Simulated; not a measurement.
# EuCl2 (Fm-3m): a series of runs, part 2 of 3

The steps go on from the part before.

### Step 4. Single point, PBE+U, collinear spin, ferromagnetic start

Contents of input.yaml:

```yaml
crystal:
  lattice:
    - [0.0, 3.57117409, 3.57117409]
    - [3.57117409, 0.0, 3.57117409]
    - [3.57117409, 3.57117409, 0.0]
  atoms:
    - { symbol: Eu, position: [0.0, 0.0, 0.0], spin: 2.0 }
    - { symbol: Cl, position: [0.25, 0.25, 0.25] }
    - { symbol: Cl, position: [0.75, 0.75, 0.75] }
hamiltonian:
  xc: pbe
  pseudopotentials: { kind: paw }
  hubbard: { sites: [{ species: Eu, l: f, u_eff: 4.0 }] }
magnetization:
  spin_polarized: true
  initial_magnetization: 2.0
  spin_locking: { lock_magnetization: hard }
kpoints:
  mp_grid: { grid: [5, 5, 5] }
scf:
  occupations: { method: gaussian, width: 0.05 }
output:
  forces: true
  stress: true
  eigenvalues: true
```

Potentials or basis: built-in PAW.

The run is started by

```bash
dft run input.yaml --threads 2 --pin off --max-ram 5632MiB --backend cpu --events-out ev --progress --plain --runs-dir out
```

The log of the run:

```text
Warning: output.stress: scf.convergence.dr2_threshold = 1e-7 eV (the SCF's general default) is looser than the 3e-10 eV advised for a printed stress (1e-10 eV for each atom of the cell: 3). What an SCF threshold leaves in a stress goes as its square root, and in the free energy as the threshold itself, and one threshold admits the most on a small cell: of the crystals measured, under no hybrid functional and no lock of the moments, on runs that ended without the residual-converged pass, on stresses that held no estimate of that error, the worst erred by over 100 MPa in a component at 1e-7 eV an atom and by under 5 at 1e-10. Set scf.convergence.dr2_threshold to 3e-10 eV or tighter. The threshold is an SCF's pass mark: one that does not reach it within its budget of iterations ends unconverged, or closes short of it on a stop that the run arms, and scf.convergence.dr2_threshold's page says what that costs each kind of run
Warning: RAYON_NUM_THREADS=2 ignored (pool sized by the plan → 2); use --threads N
Eu: projections on atomic orbitals take those of the free atom [Kr 4d10] 4f7 5s2 5p6 5d0 6s2, of charge +0.00 (hamiltonian.pseudopotentials.projection_atoms); the dataset's partial waves leave at most 1.0e-3 of an orbital's norm unspanned inside its sphere
Cl: projections on atomic orbitals take those of the free atom [Ne] 3s2 3p5, of charge +0.00 (hamiltonian.pseudopotentials.projection_atoms); the dataset's partial waves leave at most 2.1e-7 of an orbital's norm unspanned inside its sphere
band count auto-derived: 23, from the close of a first SCF at 21 (N_el = 31.0; filled up to band 17; 21 by the electrons, moments and atoms)
Engine: dft, x86_64-unknown-linux-gnu
Pseudopotentials: kind: paw
Pseudopotential: Eu, paw, valence charge 17, recommended cutoff 420 eV (normal), Eu.paw
Pseudopotential: Cl, paw, valence charge 7, recommended cutoff 420 eV (normal), Cl.paw
Functional definition: PBE
  parameter kappa = 0.804
  parameter beta = 0.06672455060314922
[... 173 lines left out ...]
  E_paw        = -7703.839173  (= ΣΔE_a)
  E_vpaw       = -211.594774  (= ΣTr[D̂ρ^β])
  E_aug_tail   = 0.000180  (compensation charges beyond the density's cutoff)
  E_ewald      = -2281.066204
  E_smearing   = -0.023400  (= −TS)
  E_closure    = -0.000000  (closes the sum)
  Σ components = -10926.579310   (vs F -10926.579310, Δ=0.00e0)
--- Forces (eV/Å), atoms counted from 1 ---
  atom   1  Eu     0.00000000    -0.00000000     0.00000000
  atom   2  Cl    -0.00588183    -0.00588183    -0.00588183
  atom   3  Cl     0.00588183     0.00588183     0.00588183
  max |Σ_I F_I| component: 8.67e-19 eV/Å
--- Stress (GPa, compression-positive) ---
       -2.615870      -0.011495      -0.011495
       -0.011495      -2.615870      -0.011495
       -0.011495      -0.011495      -2.615870
  P = ⅓ Tr σ = -2.6159 GPa (-26.159 kbar)
--- Band table (eV; the first three rows and the last of 38) ---
  k-point 0 ↑: bands = ["-34.1611", "-13.2217", "-13.2217", "-12.9100", "-9.6750", "-8.9667", "1.4812", "1.4812", "1.4878", "3.0167", "3.0167", "3.1014", "4.8010", "4.8116", "4.9303", "4.9303", "7.7414", "8.3014", "9.0299", "9.0299", "10.7115", "10.7115", "11.8506"]
  k-point 1 ↑: bands = ["-34.1607", "-13.2586", "-13.2246", "-12.9172", "-9.5537", "-9.0314", "1.6105", "1.6202", "1.7021", "2.6651", "2.8592", "2.9171", "4.7972", "4.8211", "4.8669", "4.8986", "7.7230", "9.0965", "9.2500", "9.2597", "10.6961", "10.7094", "10.8250"]
  k-point 2 ↑: bands = ["-34.1601", "-13.3158", "-13.2291", "-12.9269", "-9.3621", "-9.1284", "1.9122", "1.9195", "2.0182", "2.2013", "2.5165", "2.5687", "4.7764", "4.7822", "4.8648", "4.8832", "7.6992", "9.4651", "9.5077", "10.0098", "10.6725", "10.7058", "11.0442"]
  k-point 18 ↓: bands = ["-33.2299", "-12.6931", "-12.4415", "-12.3988", "-9.2699", "-9.1417", "1.4417", "1.7664", "2.0379", "2.4633", "2.6559", "3.0122", "5.7555", "5.7607", "8.8682", "9.4345", "9.8918", "10.2642", "10.7467", "11.2978", "11.4028", "11.6046", "11.6157"]
Occupation matrices written to <dir>
```

occupation_matrices:

```text
# The occupation matrices of the corrected shells as a run of the program 0.0.0 ended. An entry of
# hamiltonian.hubbard.sites starts from them by `starting_ns: <path of this file>`, where that key's refused
[... 34 lines left out ...]
      - [-2.4784038903940816e-19, -0.3026374456559583, 0.3026374456559583, 0.6561020905337032, 1.127465747861006e-19, -0.1438051548336165, -0.1438051548336165]
      - [0.06063508103407605, 0.03713125226144902, 0.03713125226144902, 1.313812996256952e-19, 0.03679877538096994, -0.04793624054413951, 0.04793624054413951]
      - [-0.04674775233981965, 0.2536285826979818, 0.12088035846933233, -0.14380515483361653, -0.0479362405441395, 0.3286689982298786, -0.26374773639831217]
      - [0.04674775233981965, -0.12088035846933233, -0.2536285826979818, -0.1438051548336165, 0.047936240544139516, -0.26374773639831217, 0.3286689982298786]
```

It took 91 s on 2 threads of Intel Xeon Platinum 8488C (Sapphire Rapids), shared host; peak memory 0.6 GiB.

Results:

```
Free energy     : -10926.5793 eV
Pressure        : -2.6 GPa
Net moment      : 2.00 μB per cell
Absolute moment : 3.29 μB per cell
Site moments    : Eu +2.07; Cl -0.01 μB
```

Eigenvalues of the final occupation matrices:
```tsv
site	spin	trace	eigenvalues
site 1	1	4.50	0.00 0.00 0.50 1.00 1.00 1.00 1.00
site 1	2	2.40	0.00 0.00 0.00 0.01 0.39 1.00 1.00
```

Caveat: the magnetic or orbital state may not be the lowest; spin-orbit coupling is left out, which moves the levels of the heavy elements; the total moment is fixed, so each spin has its own Fermi level; a cell with one magnetic atom can't hold antiferromagnetic order, which such compounds often take; the thresholds are loose for stress. The state reached can hang on the start; a lower one may exist.

### Step 5. Single point, LDA+U, collinear spin, random start

Contents of input.yaml:

```yaml
crystal:
  lattice:
    - [0.0, 3.57117409, 3.57117409]
    - [3.57117409, 0.0, 3.57117409]
    - [3.57117409, 3.57117409, 0.0]
  atoms:
    - { symbol: Eu, position: [0.0, 0.0, 0.0], spin: -2.38 }
    - { symbol: Cl, position: [0.25, 0.25, 0.25] }
    - { symbol: Cl, position: [0.75, 0.75, 0.75] }
hamiltonian:
  xc: lda
  pseudopotentials: { kind: paw }
  hubbard: { sites: [{ species: Eu, l: f, u_eff: 5.0 }] }
magnetization:
  spin_polarized: true
kpoints:
  mp_grid: { grid: [5, 5, 5] }
scf:
  occupations: { method: gaussian, width: 0.05 }
output:
  forces: true
  stress: true
  eigenvalues: true
```

Potentials or basis: built-in PAW.

The run is started by

```bash
dft run input.yaml --threads 2 --pin off --max-ram 5632MiB --backend cpu --events-out ev --progress --plain --runs-dir out
```

The log of the run:

```text
Warning: RAYON_NUM_THREADS=2 ignored (pool sized by the plan → 2); use --threads N
Eu: projections on atomic orbitals take those of the free atom [Kr 4d10] 4f7 5s2 5p6 5d0 6s2, of charge +0.00 (hamiltonian.pseudopotentials.projection_atoms); the dataset's partial waves leave at most 1.0e-3 of an orbital's norm unspanned inside its sphere
Cl: projections on atomic orbitals take those of the free atom [Ne] 3s2 3p5, of charge +0.00 (hamiltonian.pseudopotentials.projection_atoms); the dataset's partial waves leave at most 2.1e-7 of an orbital's norm unspanned inside its sphere
band count auto-derived: 23 (N_el = 31.0; filled up to band 16; 21 by the electrons, moments and atoms)
[... 7 set-up lines as earlier in the session ...]
Crystal: 3 atoms, lattice volume = 91.088 Å³
Basis set: ecut = 420 eV, 1807 PW (Γ)
Bands: 27, of which v1, the nominal top of the filled ones, is band 16 counted from 1 (15 counted from 0)
[... 2 set-up lines as earlier in the session ...]
Magnetic group: BNS 225.116 (UNI 1618), of the structure as read, at distance tolerance 4.5e-5 Å
k-points: 10 of 125
[... 10 set-up lines as earlier in the session ...]
SCF iter   1: F=—  HF=-10657.343069 eV  |F-HF|=—  |Δ(HF+E_count)|=         —  Δρ=2.46e-2 (↑1.78e-2 ↓2.46e-2)  dr2=1.57e0  dr2_m=1.22e-1  M=-6.896 μB ∫|m|=6.901 μB  β_m=0.30  ethr=3.10e-3  ⟨swp⟩=6.4  Hψ=2600  notcnv=0
preconditioner: auto → Kerker (q_TF=auto, 2.280 Å⁻¹)  [metal: Δε(μ)=0.015 eV  Ē_g=10.633 eV  σ=0.050 eV  W_gap=0.16  n_scr=14 (ndim 8)  ℏωp=18.7 eV  f_vac=0.043  D(μ)=4.32/eV (n_scr^D=50)]
spin=Collinear: Kerker preconditioning applied to the charge; magnetization (m = ρ↑ − ρ↓) channel mixes plain (no charge-response kernel on spin).
SCF iter   2: F=—  HF=-10658.051454 eV  |F-HF|=—  |Δ(HF+E_count)|=   7.08e-1  Δρ=2.29e-2 (↑1.33e-2 ↓2.29e-2)  dr2=4.51e-1  dr2_m=2.07e-1  M=-6.984 μB ∫|m|=7.017 μB  β_m=0.28  ethr=3.10e-3  ⟨swp⟩=3.0  Hψ=1029  notcnv=0
preconditioner: auto → none  [insulator: Δε(μ)=0.055 eV  Ē_g=10.543 eV  σ=0.050 eV  W_gap=0.56  n_scr=14 (ndim 8)  ℏωp=18.7 eV  f_vac=0.043  D(μ)=5.26/eV (n_scr^D=58)  ε∞_Penn≈4.1]
SCF iter   3: F=—  HF=-10657.446608 eV  |F-HF|=—  |Δ(HF+E_count)|=   6.05e-1  Δρ=2.09e-2 (↑9.61e-3 ↓2.09e-2)  dr2=5.36e-1  dr2_m=7.91e-2  M=-6.984 μB ∫|m|=7.013 μB  β_m=0.26  ethr=1.45e-3  ⟨swp⟩=2.3  Hψ=866  notcnv=0
SCF iter   4: F=—  HF=-10657.798135 eV  |F-HF|=—  |Δ(HF+E_count)|=   3.52e-1  Δρ=1.64e-2 (↑4.41e-3 ↓1.64e-2)  dr2=1.51e-1  dr2_m=7.67e-2  M=-6.984 μB ∫|m|=7.057 μB  β_m=0.39  ethr=1.45e-3  ⟨swp⟩=2.3  Hψ=805  notcnv=0
SCF iter   5: F=—  HF=-10658.027288 eV  |F-HF|=—  |Δ(HF+E_count)|=   2.29e-1  Δρ=1.91e-2 (↑2.12e-3 ↓1.91e-2)  dr2=2.48e-1  dr2_m=8.62e-2  M=-6.985 μB ∫|m|=7.072 μB  β_m=0.45  ethr=4.86e-4  ⟨swp⟩=1.9  Hψ=741  notcnv=0
SCF iter   6: F=—  HF=-10660.431549 eV  |F-HF|=—  |Δ(HF+E_count)|=    2.40e0  Δρ=6.67e-2 (↑1.01e-3 ↓6.67e-2)  dr2=3.20e0  dr2_m=9.45e-1  M=-7.000 μB ∫|m|=7.143 μB  β_m=0.32  ethr=4.86e-4  ⟨swp⟩=2.2  Hψ=871  notcnv=0  recentre
SCF iter   7: F=—  HF=-10658.041030 eV  |F-HF|=—  |Δ(HF+E_count)|=    2.39e0  Δρ=1.78e-2 (↑7.59e-4 ↓1.78e-2)  dr2=2.35e-1  dr2_m=6.86e-2  M=-6.987 μB ∫|m|=7.081 μB  β_m=0.37  ethr=4.86e-4  ⟨swp⟩=2.0  Hψ=753  notcnv=0
SCF iter   8: F=—  HF=-10657.914791 eV  |F-HF|=—  |Δ(HF+E_count)|=   1.26e-1  Δρ=1.90e-2 (↑1.86e-4 ↓1.90e-2)  dr2=2.57e-1  dr2_m=7.48e-2  M=-6.990 μB ∫|m|=7.091 μB  β_m=0.68  ethr=4.86e-4  ⟨swp⟩=1.5  Hψ=691  notcnv=0
[... 27 lines left out ...]
preconditioner: auto → none  [insulator: Δε(μ)=3.045 eV  Ē_g=13.689 eV  σ=0.050 eV  W_gap=1.00  n_scr=14 (ndim 8)  ℏωp=21.0 eV  f_vac=0.121  D(μ)=0.00/eV (n_scr^D=0)  ε∞_Penn≈3.3]
SCF iter   2: F=—  HF=-10660.637002 eV  |F-HF|=—  |Δ(HF+E_count)|=   3.34e-6  Δρ=3.15e-5 (↑3.15e-5 ↓1.71e-5)  dr2=3.14e-6  dr2_m=5.97e-8  M=-7.000 μB ∫|m|=7.087 μB  β_m=0.30  ethr=9.65e-9  ⟨swp⟩=2.0  Hψ=802  notcnv=0
SCF iter   3: F=—  HF=-10660.637001 eV  |F-HF|=—  |Δ(HF+E_count)|=   1.08e-6  Δρ=1.30e-5 (↑1.30e-5 ↓2.28e-6)  dr2=2.68e-7  dr2_m=3.37e-8  M=-7.000 μB ∫|m|=7.087 μB  β_m=0.37  ethr=9.65e-9  ⟨swp⟩=2.2  Hψ=658  notcnv=0
SCF iter   4: F=-10660.637001 eV  HF=-10660.637001 eV  |F-HF|=1.10e-8  |Δ(HF+E_count)|=   8.27e-8  Δρ=4.74e-6 (↑3.70e-6 ↓4.74e-6)  dr2=3.94e-9  dr2_m=1.39e-8  M=-7.000 μB ∫|m|=7.087 μB  ethr=3.23e-10  ⟨swp⟩=5.8  Hψ=2068  notcnv=0
SCF 1 converged in 4 iterations: F = -10660.637001 eV  dr2 = 3.94e-9
SCF converged after 35 iterations (31 of them in the search for the orbital order of the open f shells)
Magnetization: -7.0000 μB (12.0000 up, 19.0000 down)
Absolute magnetization: 7.0872 μB (∫|ρ↑−ρ↓|, with the PAW one-centre terms)
Spin contamination: 0.0058 ħ² per cell (⟨S²⟩ above its minimum at these occupations)
Per-site moments (μB) at R_I (Å): [(-6.905019902037007, 1.2757500868516696), (0.0168306008807665, 1.27575008685167), (0.0168306008807659, 1.2757500868516696)]
Free energy (F): -10660.637001 eV
Harris-Foulkes:  -10660.637001 eV  (|F-HF|=1.10e-8)
Internal energy: -10660.637001 eV  (E = F + TS)
E sigma→0 (E₀):  -10660.637001 eV
Fermi energy:    6.075247 eV
--- Per-component energies (eV) ---
  E_band       = -125.666740
  E_kinetic    = 666.798549
  E_local      = -2886.632092  (includes V_loc(G=0)·N_el)
  E_nonlocal   = 552.066510
  E_hartree    = 1116.583761
  E_xc         = -384.278987
  E_vxc        = -441.257052  (∫ρ·V_xc dr)
  E_hubbard    = 0.046939  (on-site DFT+U / exact-exchange correction)
  E_vhub       = -17.424434  (the Hubbard potential's part of the band-sum identity)
  E_paw        = -7445.671549  (= ΣΔE_a)
  E_vpaw       = -232.382135  (= ΣTr[D̂ρ^β])
  E_aug_tail   = 0.000199  (compensation charges beyond the density's cutoff)
  E_ewald      = -2281.066204
  E_core_change = 1.515872  (= ΣΔE_core)
  E_smearing   = -0.000000  (= −TS)
  E_closure    = 0.000000  (closes the sum)
  Σ components = -10660.637001   (vs F -10660.637001, Δ=0.00e0)
--- Forces (eV/Å), atoms counted from 1 ---
  atom   1  Eu     0.00000000    -0.00000000    -0.00000000
  atom   2  Cl    -0.00000000    -0.00000000     0.00000000
  atom   3  Cl    -0.00000000     0.00000000     0.00000000
  max |Σ_I F_I| component: 4.63e-18 eV/Å
--- Stress (GPa, compression-positive) ---
       -5.359070      -0.000000      -0.000000
        0.000000      -5.359070       0.000000
        0.000000       0.000000      -5.359070
  P = ⅓ Tr σ = -5.3591 GPa (-53.591 kbar)
--- Band table (eV; the first three rows and the last of 20) ---
  k-point 0 ↑: bands = ["-31.7512", "-11.3417", "-11.3417", "-11.3417", "-9.8868", "-9.1417", "1.1968", "1.1968", "1.1968", "2.8745", "2.8745", "2.8745", "7.8520", "9.0552", "9.0552", "11.9962", "11.9962", "11.9962", "12.3009", "12.3009", "12.3009", "13.7682", "13.7682", "13.7682", "13.8009", "13.8693", "13.8693"]
  k-point 1 ↑: bands = ["-31.7506", "-11.4604", "-11.3464", "-11.3464", "-9.6931", "-9.2052", "1.3345", "1.3345", "1.4449", "2.4513", "2.6873", "2.6873", "8.6741", "9.3123", "9.3123", "10.8109", "11.6829", "11.6829", "12.5430", "12.9041", "12.9041", "13.7188", "13.7188", "13.7707", "13.8074", "13.8524", "13.8812"]
  k-point 2 ↑: bands = ["-31.7496", "-11.6058", "-11.3540", "-11.3540", "-9.5376", "-9.1853", "1.6379", "1.6379", "1.7666", "1.9649", "2.3300", "2.3300", "9.6132", "9.6132", "9.8751", "10.9383", "11.2538", "11.5508", "11.5508", "13.5045", "13.5045", "13.7283", "13.7283", "13.7747", "13.7788", "13.8303", "14.2821"]
  k-point 9 ↓: bands = ["-34.7319", "-13.6723", "-13.6355", "-13.5988", "-9.4254", "-9.3797", "0.8597", "1.1252", "1.7646", "2.1802", "2.6906", "2.8230", "4.2519", "4.2684", "4.2737", "4.3082", "4.3191", "4.3202", "4.5122", "8.5819", "9.1777", "9.5865", "9.6268", "10.3265", "11.2091", "12.3761", "13.6489"]
Occupation matrices written to <dir>
```

occupation_matrices:

```text
# The occupation matrices of the corrected shells as a run of the program 0.0.0 ended. An entry of
# hamiltonian.hubbard.sites starts from them by `starting_ns: <path of this file>`, where that key's refused
# combinations let it.
# Free energy -10660.637001 eV.
[... 32 lines left out ...]
      - [-1.1769347782979257e-17, -4.337125039319902e-22, -1.5534418104145372e-21, 0.9993627980505033, 2.432251505965046e-21, -1.2408470241152327e-21, -9.483535734562186e-22]
      - [-3.2449882478173823e-22, 4.690889195679298e-21, -8.075449536655138e-22, -6.382429278317926e-22, 0.9989278665929073, 6.784729168281046e-21, -1.557792941998135e-22]
      - [2.188518290259298e-22, 0.00013733886419229369, 1.9352289924701778e-21, 1.3558151517300526e-22, -8.385673570076576e-22, 0.9991854943392346, -4.5066478165098664e-21]
      - [5.69598978671771e-22, -6.615223602285466e-22, -0.00013733886419235475, -2.6424194679648193e-21, -5.792957678269637e-22, -3.236098395628416e-21, 0.9991854943392346]
```

Wall time 17 s (2 threads of Intel Xeon Platinum 8488C (Sapphire Rapids), shared host); peak memory 0.41 GiB.

What came out:

```yaml
Free_energy: -10660.6370 eV
Pressure: -5.4 GPa
Band_gap_on_the_k_mesh: 3.04 eV, indirect (least direct gap 3.14 eV)
Net_moment: -7.00 μB per cell
Absolute_moment: 7.09 μB per cell
Site_moments: Eu -6.91; Cl +0.02 μB
```

Levels at points of the mesh, in eV from the valence-band top:
Spin up:
```csv
k point,band 8,band 9,band 10,band 11,band 12,band 13,band 14,band 15,band 16,band 17
"(0.00, 0.00, 0.00)",-3.36,-3.36,-1.68,-1.68,-1.68,3.30,4.50,4.50,7.44,7.44
```
Spin down:
```csv
k point,band 15,band 16,band 17,band 18,band 19,band 20,band 21,band 22,band 23,band 24
"(0.00, 0.00, 0.00)",-0.27,-0.22,-0.10,-0.10,-0.10,3.04,3.90,3.90,6.82,6.82
```

Eigenvalues of the final occupation matrices:
```tsv
site	spin	trace	eigenvalues
site 1	1	0.01	0.00 0.00 0.00 0.00 0.00 0.00 0.00
site 1	2	6.99	1.00 1.00 1.00 1.00 1.00 1.00 1.00
```

Caveat: the magnetic or orbital state may not be the lowest; odd divisions of the mesh miss points on the zone boundary, where band edges often lie, so the gap on the mesh can be too wide; spin-orbit coupling is left out, which moves the levels of the heavy elements; a cell with one magnetic atom can't hold antiferromagnetic order, which such compounds often take; the PAW data sets come from PBE, with cores solved anew for the run's functional, which leaves a small shift of forces and pressure. The state reached can hang on the start; a lower one may exist.

[end of part 2 of 3]
